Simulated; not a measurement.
CeSiO4 (zircon structure)

Method: PBE, scalar-relativistic; no spin polarisation; PAW, 420 eV, 6×6×6 k-mesh, Gaussian smearing of 0.05 eV. The datasets are the program's generated set soft_2.

```xyz
12
Lattice="-3.5290 3.5290 3.1353 3.5290 -3.5290 3.1353 3.5290 3.5290 -3.1353" Properties=species:S:1:pos:R:3 pbc="T T T"
Si    0.0000    0.0000    3.1353
Si    3.5290    0.0000    1.5677
Ce    0.0000    3.5290    1.5677
Ce    0.0000    0.0000    0.0000
O     3.5290    2.2690   -1.0617
O     3.5290    1.2600    2.6294
O     3.5290   -1.2600    2.6294
O     0.0000    1.2600    2.0736
O     1.2600    0.0000    4.1971
O     4.7889    0.0000    0.5059
O     2.2690    0.0000    0.5059
O     2.2690    3.5290    1.0617
```

The start was a prototype's sites filled with these elements; the Crystallography Open Database holds the compound in this structure.

Elastic constants come from the stress of slightly strained cells with relaxed atoms, in GPa, Voigt order xx, yy, zz, yz, xz, xy in the Cartesian frame of the vectors above.

```
251.5  44.2 110.5   0.0   0.0   0.0
 44.2 251.5 110.5   0.0   0.0   0.0
110.5 110.5 335.5   0.0   0.0   0.0
  0.0   0.0   0.0  59.0   0.0   0.0
  0.0   0.0   0.0   0.0  59.0   0.0
  0.0   0.0   0.0   0.0   0.0  19.7
```

Problem. Work out the Voigt, Reuss and Hill moduli.

Solution. Voigt: K = (C11 + C22 + C33 + 2(C12 + C13 + C23))/9 = 152 GPa, G = (C11 + C22 + C33 − C12 − C13 − C23 + 3(C44 + C55 + C66))/15 = 66 GPa. Reuss, from the compliances S = C⁻¹: K = 143 GPa, G = 47 GPa. Hill means: K = 147 GPa, G = 56 GPa.

Problem. And Young's modulus, Poisson's ratio, Pugh's ratio and the anisotropy?

Solution. E = 9KG/(3K + G) = 150 GPa, ν = (3K − 2G)/(6K + 2G) = 0.33, K/G = 2.61 (over the 1.75 that Pugh's rule, made for metals, takes as the line between brittle and ductile), universal anisotropy index 5G_V/G_R + K_V/K_R − 6 = 2.1. The eigenvalues of C are 19.7, 59, 59, 158, 207, 473 GPa, all positive.

Problem. What sound velocities and Debye temperature follow for a polycrystal?

Solution. With a density of 4.937 g/cm³ (mean mass 38.7 u, 13.02 Å³/atom), K = 147.3 and G = 56.3 GPa from the unrounded constants, v_l = √((K + 4G/3)/ρ) = 6710 m/s and v_t = √(G/ρ) = 3380 m/s. The mean [(1/v_l³ + 2/v_t³)/3]^(−1/3) is 3790 m/s, and θ_D = (ħ/k_B)(6π²/V)^(1/3) v_m ≈ 480 K, with V the volume an atom. This is the low-temperature, elastic estimate.

The equation of state, an independent route, gives B0 = 141 GPa; its match is the Reuss value, 143 GPa, which holds for uniform pressure.

Run time: 7.7 min on 4 threads of Arm Neoverse V1, with other jobs on the host, peak memory 0.96 GiB.

For elements this heavy, spin–orbit coupling would shift levels and gaps; it isn't included here.
